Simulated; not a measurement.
Level of theory: DFT PBE, scalar-relativistic, plane waves, PAW. Cutoff 420 eV, Γ-centred meshes of about 0.25 Å⁻¹ or finer for metals and 0.3 Å⁻¹ for insulators (2π included), Gaussian smearing. No spin polarisation.

All energies are static (0 K, no zero-point motion).

Two forms of Ta₄In were relaxed alike.

A.

```xyz
10
Lattice="1.6820 -2.4039 0.0000 1.6820 2.4039 0.0000 0.0000 0.0000 23.8371" Properties=species:S:1:pos:R:3 pbc="T T T"
Ta    1.6820    1.2020   10.7698
Ta    1.6820    1.2020   15.3671
Ta    1.6820   -1.2020   13.0673
Ta    1.6820   -1.2020    8.4699
Ta    1.6820   -1.2020   17.6776
Ta    1.6820    1.2020   19.9173
Ta    1.6820   -1.2020    3.9198
Ta    1.6820    1.2020    6.1595
In    1.6820   -1.2020   22.4078
In    1.6820    1.2020    1.4292
```

B.

```xyz
5
Lattice="-1.7251 1.7251 7.9347 1.7251 -1.7251 7.9347 1.7251 1.7251 -7.9347" Properties=species:S:1:pos:R:3 pbc="T T T"
Ta    0.0000    0.0000    3.1652
Ta    0.0000    0.0000    9.6083
Ta    0.0000    0.0000    6.2612
Ta    0.0000    0.0000   12.7042
In    0.0000    0.0000    0.0000
```

Problem. Which would you expect to be lower, and how large is the difference?

Solution. B is lower, by 38 meV/atom. A has space group Cmme (No. 67), 19.3 Å³/atom and no gap on its mesh; B has Ta and In ordered on bcc sites, space group I4/mmm (No. 139), 18.9 Å³/atom and no gap. Counting all near atoms (those within 1.25 times the shortest distance at each site; a plus sign parts nearer from farther groups; a slash parts the counts of unlike sites), A has Ta 14/8+6, In 6+6 and B has Ta 14, In 14. Even the lower one lies +0.06 eV/atom against the reference forms of the elements (uncorrected), so neither is stable at this level. In A, Ta on its first site is surrounded by 8 Ta at 2.85–2.93 Å and 6 Ta at 3.33–3.36 Å; around Ta on its second site lie 8 Ta at 2.85–2.93 Å and 6 Ta at 3.33–3.36 Å; around In lie 4 In at 2.93 Å, 2 Ta at 3.01 Å, 4 In at 3.32–3.36 Å, 2 Ta at 3.46 Å and 2 In at 3.73 Å; 2 more sites not described. In B, around Ta on its first site lie 8 Ta at 2.86–2.92 Å, 1 Ta at 3.10 Å, 1 In at 3.17 Å and 4 Ta at 3.45 Å; Ta on its second site is surrounded by 4 Ta at 2.86 Å, 4 In at 2.96 Å, 1 Ta at 3.10 Å and 5 Ta at 3.35–3.45 Å; In is surrounded by 8 Ta at 2.96 Å, 2 Ta at 3.17 Å and 4 In at 3.45 Å. Both come from trial cells of a structure search.

Spin–orbit coupling, which can matter for Ta, is left out. With atoms moved at random, B came back. A had no clear such test and can be a saddle point.

Wall-clock times, where recorded: PBE cell relaxation (2 runs, 5 to 10 atoms), 45 s to 2.9 min each on one thread; PBE phonon run, 4.1 min on 3 threads. They ran on AMD EPYC 9R45 (Zen 5). Launch command of the longest: `dft run input.yaml --threads 3 --pin off --max-ram 7680MiB --backend cpu --events-out ev --progress --plain --runs-dir out`. This isn't a like-for-like benchmark. The hosts were shared, and the program was a development build.
